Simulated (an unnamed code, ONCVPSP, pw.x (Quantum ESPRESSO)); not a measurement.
What a changed setting does to a pw.x run (fcc Al)

Potential: optimised norm-conserving Vanderbilt (ONCV), ONCVPSP 4.0.1.1 (patched build), LDA (Perdew-Wang 92); core [Ne], reference 3s2 3p1; waves: 3s: rc 2.00 bohr, ncon 5, nbas 9, qcut 2.5 1/bohr, local; 3p: rc 2.55 bohr, ncon 4, nbas 7, qcut 2.8 1/bohr, 2 projectors, debl 1.7 Ha; d scattering state at 0.04 Ha: rc 2.00 bohr, ncon 4, nbas 7, qcut 4.2 1/bohr, 3 projectors, debl 0.6 Ha; local part: the s channel; core correction: polynomial model core, fcfact 0.5.

The reference run (k-mesh 14³, cutoffs 115/460 Ry, Fermi–Dirac 0.01 Ry, mixing_beta 0.4, conv_thr 1e-9, no spin) gives -0.58 GPa at 15.842 Å³/atom, where all-electron LAPW gives -0.23 GPa. This run, with its own iteration cap, changes conv_thr to 1.0, a wrong or extreme entry chosen on purpose.

```
&control
  calculation='scf', prefix='x', pseudo_dir='./', outdir='./tmp', tstress=.true., disk_io='none'
/
&system
  ibrav=0, nat=1, ntyp=1, ecutwfc=115, ecutrho=460, nbnd=8,
  occupations='smearing', smearing='fd', degauss=0.01
/
&electrons
  conv_thr=1, mixing_beta=0.4, electron_maxstep=70
/
ATOMIC_SPECIES
Al 1.0 Al.UPF
CELL_PARAMETERS angstrom
  0.00000000 1.99339488 1.99339488
  1.99339488 0.00000000 1.99339488
  1.99339488 1.99339488 0.00000000
ATOMIC_POSITIONS crystal
Al 0.0000 0.0000 0.0000
K_POINTS automatic
14 14 14 0 0 0
```

```bash
pw.x < Al.scf.in > Al.scf.out
```

Problem. How does the run end?

Solution. It converges in 1 iterations; the free energy moves by +3.7 meV/atom and the pressure by -2.53 GPa. The result is not a property of the crystal.

```
Message from routine setup:
     using ibrav=0 with symmetry is DISCOURAGED, use correct ibrav instead
     lattice parameter (alat)  =       5.3273  a.u.
     unit-cell volume          =     106.9071 (a.u.)^3
     number of electrons       =         3.00
     number of Kohn-Sham states=            8
     kinetic-energy cutoff     =     115.0000  Ry
     charge density cutoff     =     460.0000  Ry
     scf convergence threshold =      1.0E+00
     Exchange-correlation= SLA  PW   NOGX NOGC
     number of k points=   104  Fermi-Dirac smearing, width (Ry)=  0.0100
     iteration #  1     ecut=   115.00 Ry     beta= 0.40
     the Fermi energy is     8.1611 ev
!    total energy              =      -6.16780139 Ry
     estimated scf accuracy    <       0.00594205 Ry
     smearing contrib. (-TS)   =      -0.00198318 Ry
     The total energy is F=E-TS. E is the sum of the following terms:
     one-electron contribution =       3.03542592 Ry
     hartree contribution      =       0.00727478 Ry
     xc contribution           =      -3.73147044 Ry
     ewald contribution        =      -5.47704846 Ry
     convergence has been achieved in   1 iterations
          total   stress  (Ry/bohr**3)                   (kbar)     P=      -31.10
     Message from routine punch:
     Nothing written, as per user request (disk_io='none')
```

The run took about 8.3 s on one core of a shared host (Neoverse-V2, 32 threads, 247 GiB, load 22).

Quantum ESPRESSO was version 7.5.
